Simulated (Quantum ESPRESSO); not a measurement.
# KF (Carobbiite): phonons by linear response

How does KF (Carobbiite) vibrate, and is this structure a minimum?

Main program and level: Quantum ESPRESSO 7.5; DFT PBE, scalar-relativistic, plane waves, PseudoDojo norm-conserving pseudopotentials.

## (1) Set-up

Symmetry: Fm-3m, No. 225, cubic system. The conventional cell has a = 5.344 Å, b = 5.344 Å, c = 5.344 Å, α = 90.00°, β = 90.00°, γ = 90.00°. Nearest to K lie 6 F at 2.67 Å. F has 6 K at 2.67 Å nearest. Farther neighbours and most contacts between anions are not listed.

## (2) A first look

A cheap run with smearing and empty bands tells whether the crystal has a gap, which decides between fixed occupations and smearing later on.

File probe.in:

```
&control
   calculation = 'scf'
   prefix = 'x'
   outdir = './tmp'
   pseudo_dir = './pseudo'
   tprnfor = .true.
   tstress = .true.
   verbosity = 'high'
/
&system
   ibrav = 0
   nat = 2
   ntyp = 2
   ecutwfc = 92.0
   occupations = 'smearing'
   smearing = 'gaussian'
   degauss = 0.01
/
&electrons
   conv_thr = 1.0d-07
   mixing_beta = 0.7
   electron_maxstep = 100
/
ATOMIC_SPECIES
 K      39.0983  K.upf
 F      18.9984  F.upf
CELL_PARAMETERS angstrom
    -2.671850000    0.000000000    2.671850000
     0.000000000    2.671850000    2.671850000
    -2.671850000    2.671850000    0.000000000
ATOMIC_POSITIONS crystal
 K      0.000000000   0.000000000   0.000000000
 F      0.500000000   0.500000000   0.500000000
K_POINTS automatic
 6 6 6 0 0 0
```

Command:

```bash
OMP_NUM_THREADS=1 mpirun -n 4 pw.x -nk 4 -in probe.in > probe.out
```

The program printed:

```text
[banners, grids, parts of the stress and lines that vanish by symmetry left out]
Program PWSCF v.7.5
     Message from routine setup:
     using ibrav=0 with symmetry is DISCOURAGED, use correct ibrav instead
[...]
kinetic-energy cutoff     =      92.0000  Ry
     charge density cutoff     =     368.0000  Ry
     scf convergence threshold =      1.0E-07
[...]
Exchange-correlation= PBE
                           (   1   4   3   4   0   0   0)
[...]
48 Sym. Ops., with inversion, found
[...]
(     0          1          0      )
                  (     0          0          1      )
[...]
(  0.0000000  1.0000000  0.0000000 )
                  ( -0.0000000 -0.0000000  1.0000000 )
[...]
(     1          0         -1      )
                  (     0          0         -1      )
[...]
( -0.0000000 -1.0000000 -0.0000000 )
[...]
(     0          1         -1      )
                  (     0          1          0      )
[...]
( -1.0000000  0.0000000  0.0000000 )
                  (  0.0000000  1.0000000 -0.0000000 )
[...]
number of k points=    16  Gaussian smearing, width (Ry)=  0.0100
[...]
End of self-consistent calculation
[...]
the Fermi energy is     5.8270 ev
!    total energy              =    -109.64903147 Ry
[...]
convergence has been achieved in   7 iterations
[...]
atom    1 type  1   force =     0.00000000    0.00000000    0.00000000
     atom    2 type  2   force =     0.00000000    0.00000000    0.00000000
[...]
Total force =     0.000000     Total SCF correction =     0.000000
[...]
total   stress  (Ry/bohr**3)                   (kbar)     P=       12.78
[...]
XML data file, charge density, pseudopotentials, collected wavefunctions

   JOB DONE.
```

The job ended after 3.3 s (4 MPI ranks of Arm Neoverse V2, shared host).

This step gave:

```
volume per atom   : 19.07 Å³
pressure          : 1.278 GPa
gap on the k-mesh : 6.198 eV
```

A gap of 6.2 eV opens on this mesh, so the crystal is taken as an insulator; the start stands at 1.3 GPa.

## (3) Relaxation

The relaxation runs at a cutoff a fifth above that of the response, since stress converges more slowly with the basis than frequencies do. Forces and stress are brought to rest with tight thresholds.

File relax.in:

```
&control
   calculation = 'vc-relax'
   prefix = 'x'
   outdir = './tmp'
   pseudo_dir = './pseudo'
   tprnfor = .true.
   tstress = .true.
   forc_conv_thr = 2.0d-05
   etot_conv_thr = 1.0d-07
   nstep = 40
/
&system
   ibrav = 0
   nat = 2
   ntyp = 2
   ecutwfc = 110
   occupations = 'fixed'
   nbnd = 10
/
&electrons
   conv_thr = 1.0d-11
   mixing_beta = 0.7
   electron_maxstep = 100
/
&ions
/
&cell
   press_conv_thr = 0.2
/
ATOMIC_SPECIES
 K      39.0983  K.upf
 F      18.9984  F.upf
CELL_PARAMETERS angstrom
    -2.671850000    0.000000000    2.671850000
     0.000000000    2.671850000    2.671850000
    -2.671850000    2.671850000    0.000000000
ATOMIC_POSITIONS crystal
 K      0.000000000   0.000000000   0.000000000
 F      0.500000000   0.500000000   0.500000000
K_POINTS automatic
 8 8 8 0 0 0
```

Command:

```bash
OMP_NUM_THREADS=1 mpirun -n 4 pw.x -nk 4 -in relax.in > relax.out
```

The program printed:

```text
[banners, grids, parts of the stress and lines that vanish by symmetry left out]
[banner, memory and clock lines left out]
Program PWSCF v.7.5

[...]
kinetic-energy cutoff     =     110.0000  Ry
     charge density cutoff     =     440.0000  Ry
     scf convergence threshold =      1.0E-11
[...]
energy convergence thresh.=      1.0E-07
     force convergence thresh. =      2.0E-05
     press convergence thresh. =      2.0E-01
     Exchange-correlation= PBE
                           (   1   4   3   4   0   0   0)
[...]
48 Sym. Ops., with inversion, found
[...]
number of k points=    29
[...]
End of self-consistent calculation
[...]
highest occupied, lowest unoccupied level (ev):     1.5379    7.7361
!    total energy              =    -109.64905424 Ry
[...]
convergence has been achieved in  11 iterations
[...]
atom    1 type  1   force =     0.00000000    0.00000000    0.00000000
     atom    2 type  2   force =     0.00000000    0.00000000    0.00000000
     Total force =     0.000000     Total SCF correction =     0.000000
[...]
total   stress  (Ry/bohr**3)                   (kbar)     P=       12.94
[...]
number of bfgs steps    =   0
[...]
CELL_PARAMETERS (angstrom)
[...]
ATOMIC_POSITIONS (crystal)
K                0.0000000000        0.0000000000        0.0000000000
F                0.5000000000        0.5000000000        0.5000000000
[...]
New effective cutoffs (rho, wfc):  436.33  109.52
[...]
End of self-consistent calculation
[...]
highest occupied, lowest unoccupied level (ev):     1.4920    7.6555
!    total energy              =    -109.64919065 Ry
[...]
convergence has been achieved in   7 iterations
[...]
atom    1 type  1   force =     0.00000000    0.00000000   -0.00000000
     atom    2 type  2   force =    -0.00000000   -0.00000000    0.00000000
     Total force =     0.000000     Total SCF correction =     0.000000
[...]
total   stress  (Ry/bohr**3)                   (kbar)     P=       10.65
[...]
number of bfgs steps    =   1
[...]
WARNING: bfgs curvature condition failed, Theta= 0.968
[...]
CELL_PARAMETERS (angstrom)
[...]
ATOMIC_POSITIONS (crystal)
K               -0.0000000000        0.0000000000        0.0000000000
F                0.5000000000        0.5000000000        0.5000000000
[...]
New effective cutoffs (rho, wfc):  434.23  108.99
[...]
End of self-consistent calculation
[...]
highest occupied, lowest unoccupied level (ev):     1.4420    7.5677
!    total energy              =    -109.64931127 Ry
[...]
convergence has been achieved in   8 iterations
[...]
atom    1 type  1   force =     0.00000000    0.00000000   -0.00000000
     atom    2 type  2   force =    -0.00000000    0.00000000   -0.00000000
     Total force =     0.000000     Total SCF correction =     0.000000
[...]
total   stress  (Ry/bohr**3)                   (kbar)     P=        8.23
[...]
number of bfgs steps    =   2
[...]
CELL_PARAMETERS (angstrom)
[...]
ATOMIC_POSITIONS (crystal)
[...]
New effective cutoffs (rho, wfc):  431.11  108.21
[...]
End of self-consistent calculation
[...]
highest occupied, lowest unoccupied level (ev):     1.3682    7.4380
[...]
total   stress  (Ry/bohr**3)                   (kbar)     P=        4.75
[...]
number of bfgs steps    =   3
[...]
CELL_PARAMETERS (angstrom)
[...]
ATOMIC_POSITIONS (crystal)
[...]
New effective cutoffs (rho, wfc):  426.84  107.13
[...]
End of self-consistent calculation
[...]
highest occupied, lowest unoccupied level (ev):     1.2681    7.2618
!    total energy              =    -109.64950229 Ry
[...]
convergence has been achieved in   9 iterations
[...]
atom    1 type  1   force =    -0.00000000   -0.00000000    0.00000000
     atom    2 type  2   force =     0.00000000    0.00000000   -0.00000000
     Total force =     0.000000     Total SCF correction =     0.000000
[...]
total   stress  (Ry/bohr**3)                   (kbar)     P=        0.22
[...]
number of bfgs steps    =   4
[...]
CELL_PARAMETERS (angstrom)
[...]
ATOMIC_POSITIONS (crystal)
[...]
New effective cutoffs (rho, wfc):  426.63  107.08
[...]
End of self-consistent calculation
[...]
highest occupied, lowest unoccupied level (ev):     1.2632    7.2531
!    total energy              =    -109.64950245 Ry
[...]
convergence has been achieved in   7 iterations
[...]
atom    1 type  1   force =     0.00000000    0.00000000    0.00000000
     atom    2 type  2   force =     0.00000000    0.00000000   -0.00000000
     Total force =     0.000000     Total SCF correction =     0.000000
[...]
total   stress  (Ry/bohr**3)                   (kbar)     P=        0.01
[...]
number of bfgs steps    =   5
[...]
small trust_radius: resetting bfgs history
[...]
CELL_PARAMETERS (angstrom)
[...]
ATOMIC_POSITIONS (crystal)
[...]
New effective cutoffs (rho, wfc):  426.63  107.08
[...]
End of self-consistent calculation
[...]
highest occupied, lowest unoccupied level (ev):     1.2631    7.2531
!    total energy              =    -109.64950245 Ry
[...]
convergence has been achieved in   3 iterations
[...]
atom    1 type  1   force =    -0.00000000   -0.00000000    0.00000000
     atom    2 type  2   force =     0.00000000   -0.00000000   -0.00000000
     Total force =     0.000000     Total SCF correction =     0.000000
[...]
total   stress  (Ry/bohr**3)                   (kbar)     P=        0.01
[...]
bfgs converged in   7 scf cycles and   6 bfgs steps
[...]
End of BFGS Geometry Optimization
     Final enthalpy           =    -109.6495024466 Ry
     File ./tmp/x.bfgs deleted, as requested
[...]
CELL_PARAMETERS (angstrom)
[...]
ATOMIC_POSITIONS (crystal)
K               -0.0000000000        0.0000000000        0.0000000000
F                0.5000000000        0.5000000000        0.5000000000
[...]
Final scf calculation at the relaxed structure.
[...]
kinetic-energy cutoff     =     110.0000  Ry
     charge density cutoff     =     440.0000  Ry
     scf convergence threshold =      1.0E-13
[...]
press convergence thresh. =      2.0E-01
     Exchange-correlation= PBE
                           (   1   4   3   4   0   0   0)
[...]
48 Sym. Ops., with inversion, found
[...]
number of k points=    29
[...]
c_bands:  1 eigenvalues not converged
     c_bands:  1 eigenvalues not converged
[...]
End of self-consistent calculation
[...]
highest occupied, lowest unoccupied level (ev):     1.2631    7.2531
!    total energy              =    -109.64950318 Ry
[...]
convergence has been achieved in  13 iterations
[...]
atom    1 type  1   force =     0.00000000    0.00000000    0.00000000
     atom    2 type  2   force =    -0.00000000    0.00000000    0.00000000
     Total force =     0.000000     Total SCF correction =     0.000000
[...]
total   stress  (Ry/bohr**3)                   (kbar)     P=        0.01
[...]
XML data file, charge density, pseudopotentials, collected wavefunctions
```

The job ended after 44 s (4 MPI ranks).

Step by step:

```csv
step,energy less that of the first step (eV),largest force (eV/Å),pressure (GPa),volume (Å³)
1,0.0000,0.0000,1.29,38.15
2,-0.0019,0.0000,1.06,38.40
3,-0.0035,0.0000,0.82,38.68
4,-0.0052,0.0000,0.47,39.10
5,-0.0061,0.0000,0.02,39.69
6,-0.0061,0.0000,0.00,39.72
7,-0.0061,0.0000,0.00,39.72
8,-0.0061,0.0000,0.00,39.72
```

```csv
"conventional cell, symmetrised",before,after,change
a (Å),5.344,5.416,+1.4 %
b (Å),5.344,5.416,+1.4 %
c (Å),5.344,5.416,+1.4 %
volume (Å³/atom),19.07,19.86,+4.1 %
```

Final coordinates:

```
CELL_PARAMETERS angstrom
-2.70801 0.00000 2.70801
0.00000 2.70801 2.70801
-2.70801 2.70801 0.00000
ATOMIC_POSITIONS crystal
K 0.00000 0.00000 0.00000
F 0.50000 0.50000 0.50000
```

The last row of the table of steps is pw.x's closing run on a basis chosen anew for the final cell, so its energy can jump.

This step gave:

| Item | Value |
| --- | --- |
| volume per atom | 19.86 Å³ |
| pressure | 0.001 GPa |
| gap on the k-mesh | 5.99 eV |

The volume changes by +4.1 % from the cell with which this run began.

## (4) Ground state

The response is built on this ground state, so it is converged far tighter than an energy would need. With a gap, occupations are fixed, which also allows the response to an electric field.

File scf.in:

```
&control
   calculation = 'scf'
   prefix = 'x'
   outdir = './tmp'
   pseudo_dir = './pseudo'
   tprnfor = .true.
   tstress = .true.
/
&system
   ibrav = 0
   nat = 2
   ntyp = 2
   ecutwfc = 92.0
   occupations = 'fixed'
   nbnd = 10
/
&electrons
   conv_thr = 1.0d-12
   mixing_beta = 0.7
   electron_maxstep = 100
/
ATOMIC_SPECIES
 K      39.0983  K.upf
 F      18.9984  F.upf
CELL_PARAMETERS angstrom
    -2.708005493    0.000000000    2.708005493
     0.000000000    2.708005493    2.708005493
    -2.708005493    2.708005493    0.000000000
ATOMIC_POSITIONS crystal
 K      0.000000000   0.000000000   0.000000000
 F      0.500000000   0.500000000   0.500000000
K_POINTS automatic
 8 8 8 0 0 0
```

Command:

```bash
OMP_NUM_THREADS=1 mpirun -n 4 pw.x -nk 4 -in scf.in > scf.out
```

The program printed:

```text
[banners, grids, parts of the stress and lines that vanish by symmetry left out]
[banner, memory and clock lines left out]
Program PWSCF v.7.5

[...]
kinetic-energy cutoff     =      92.0000  Ry
     charge density cutoff     =     368.0000  Ry
     scf convergence threshold =      1.0E-12
[...]
Exchange-correlation= PBE
                           (   1   4   3   4   0   0   0)
[...]
48 Sym. Ops., with inversion, found
[...]
number of k points=    29
[...]
End of self-consistent calculation
[...]
highest occupied, lowest unoccupied level (ev):     1.2631    7.2531
!    total energy              =    -109.64948062 Ry
[...]
convergence has been achieved in  11 iterations
[...]
atom    1 type  1   force =     0.00000000   -0.00000000    0.00000000
     atom    2 type  2   force =     0.00000000    0.00000000    0.00000000
     Total force =     0.000000     Total SCF correction =     0.000000
[...]
total   stress  (Ry/bohr**3)                   (kbar)     P=       -0.04
[...]
XML data file, charge density, pseudopotentials, collected wavefunctions
```

The job ended after 6.6 s (4 MPI ranks).

Numbers from this step:

```yaml
pressure: -0.004 GPa
```

The cell stands at -0.004 GPa, close enough for phonons.

(Continued in part 2 of 5.)

[Host names and launcher messages were left out of these logs when they were recorded.]

[Logs are printed without paths, hosts, clocks, repeated set-up lines and the standing remarks that a program may print on its own settings, such as how far it seeks lower states.]

[Hosts, paths, dates, database ids (printed as entryN), source tags and the programs' standing remarks are cut or masked in the printed files.]
